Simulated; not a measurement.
This Dy3I2 structure is the end of a relaxation. The cell was found from a structure generator's guess, not taken from experiment.

Level of theory: DFT PBE, scalar-relativistic, plane waves, PAW, and for the lanthanide a 4f-in-core norm-conserving potential. Cutoff 630 eV, Γ-centred mesh, Gaussian smearing, no spin polarisation.

```cif
data_structure
_symmetry_space_group_name_H-M 'P 1'
_symmetry_Int_Tables_number 1
_cell_length_a 4.1525
_cell_length_b 4.1525
_cell_length_c 10.0143
_cell_angle_alpha 90.000
_cell_angle_beta 90.000
_cell_angle_gamma 90.000
_cell_volume 172.68
loop_
_atom_site_label
_atom_site_type_symbol
_atom_site_fract_x
_atom_site_fract_y
_atom_site_fract_z
_atom_site_occupancy
Dy1 Dy 0.50000 0.50000 0.66783 1
Dy2 Dy 0.50000 0.50000 0.33217 1
Dy3 Dy 0.50000 0.50000 0.00000 1
I1 I 0.00000 0.00000 0.50000 1
I2 I 0.00000 0.00000 0.00000 1
```

The zero of energy is the elements' standard structures at the same level; no fitted shifts are applied.

(1) What space group does it have?

(2) What is its formation energy per atom?

(3) Is it a metal?

## Answers

(1) P4/mmm (No. 123). Conventional cell: a = 4.153 Å, c = 10.014 Å. Dy on a site of symmetry 4mm is surrounded by 2 Dy at 3.33–3.36 Å and 4 I at 3.38 Å; around Dy on a site of symmetry 4/mmm lie 4 I at 2.94 Å and 2 Dy at 3.33 Å; I on its first site has 8 Dy at 3.38 Å; I on its second site is surrounded by 4 Dy at 2.94 Å.

(2) −0.03 eV/atom. The formation energy is too near zero to say whether this cell lies below the elements.

(3) Yes, bands cross the Fermi level on the 10×10×4 mesh.

The last run used a 10×10×4 mesh (in the run's order of axes) for its 5-atom cell and Gaussian smearing of 0.10 eV. For metals, differences of a few meV/atom aren't resolved. These runs have no spin–orbit coupling, which can matter for I. An odd number of valence electrons (the lanthanide is held trivalent, its 4f shell in the core) allows no gap without spin; another valence of the lanthanide, a larger cell or a magnetic state could open one. The cell is a metal run without spin; a magnetic state may lie lower. The reference form of I is held partly by dispersion forces, which this level lacks. A structure relaxed within its symmetry needn't be a true minimum. Another cell of Dy3I2 relaxed alike, in R32, lies 0.35 eV/atom lower, so this cell isn't the stable form at this level.

The lanthanide is trivalent by construction, without f bands, f moments or other valences. The reference runs of the other elements, and any phases without the lanthanide, used 420 eV, which shifts energies against them by under 10 meV/atom. The lanthanide's reference is the lowest of its hcp, dhcp and fcc cells.

Wall time of the runs with 5 atoms in the input, where recorded: PBE single point, 46 s; PBE cell relaxation (3 runs), 4.9 to 9.5 min each. They ran on one thread of Intel Xeon at 2.5 GHz (Skylake/Cascade Lake). Launch command: `dft run input.yaml --threads 1 --pin off --max-ram 2560MiB --backend cpu --events-out ev --progress --plain --runs-dir out`. The times give a sense of scale, and aren't a controlled comparison. The hosts were shared, so the times are rough. The program was a development build.
